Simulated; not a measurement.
Crystal: GePd.

```
CELL_PARAMETERS angstrom
3.17167 0.00000 0.00000
0.00000 3.17167 0.00000
0.00000 0.00000 3.17167
ATOMIC_POSITIONS crystal
Ge 0.00000 0.00000 0.00000
Pd 0.50000 0.50000 0.50000
```

The cell was built by a generator and needn't be a form met in nature.

| Item | Value |
| --- | --- |
| Program | unnamed code |
| Task | relaxation of cell and atoms |
| Functional | r2SCAN |
| Dispersion | D4 |
| Potentials or basis | built-in PAW |
| Cutoff | 500 eV (not typed: the program's choice for these potentials) |
| k mesh | 8 × 8 × 8 |
| Occupations | fermi-dirac, width 0.05 eV |
| Spin | no spin polarisation |

At the start: volume 15.95 Å³/atom.

**Question.** Where does the relaxation end?

**Answer.** It ends after 5 steps and the volume is 15.38 Å³/atom (-3.6 %); space group Pm-3m (No. 221, to 0.05 Å).

The path:
| step | energy change (eV) | largest force (eV/Å) | volume (Å³) |
| --- | --- | --- | --- |
| 1 | 0.0000 | 0.0000 | 31.91 |
| 2 | -0.0109 | 0.0000 | 29.98 |
| 3 | -0.0191 | 0.0000 | 30.81 |
| 4 | -0.0192 | 0.0000 | 30.76 |
| 5 | -0.0180 | 0.0000 | 30.76 |

Final structure:
```yaml
crystal:
  lattice:
    - [3.13327, 0.00000, 0.00000]
    - [0.00000, 3.13327, 0.00000]
    - [0.00000, 0.00000, 3.13327]
  atoms:
    - { symbol: Ge, position: [0.00000, 0.00000, 0.00000] }
    - { symbol: Pd, position: [0.50000, 0.50000, 0.50000] }
```

Caveat: the plane-wave basis is chosen anew once the cell has moved, so the energies of steps on either side of that aren't comparable; pairwise dispersion overbinds metals, which lowers pressure and volume; the PAW data sets come from PBE, with cores solved anew for the run's functional, which leaves a small shift of forces and pressure.

The r2SCAN+D4 cell relaxation behind this (2 atoms in its input) took 9.2 s on 2 threads of Arm Neoverse V1, with a peak memory of 0.35 GiB. Command: `dft run input.yaml --threads 2 --pin off --max-ram 5632MiB --backend cpu --events-out ev --progress --plain --runs-dir out`. The host was shared, so the time is rough. The program was a development build.
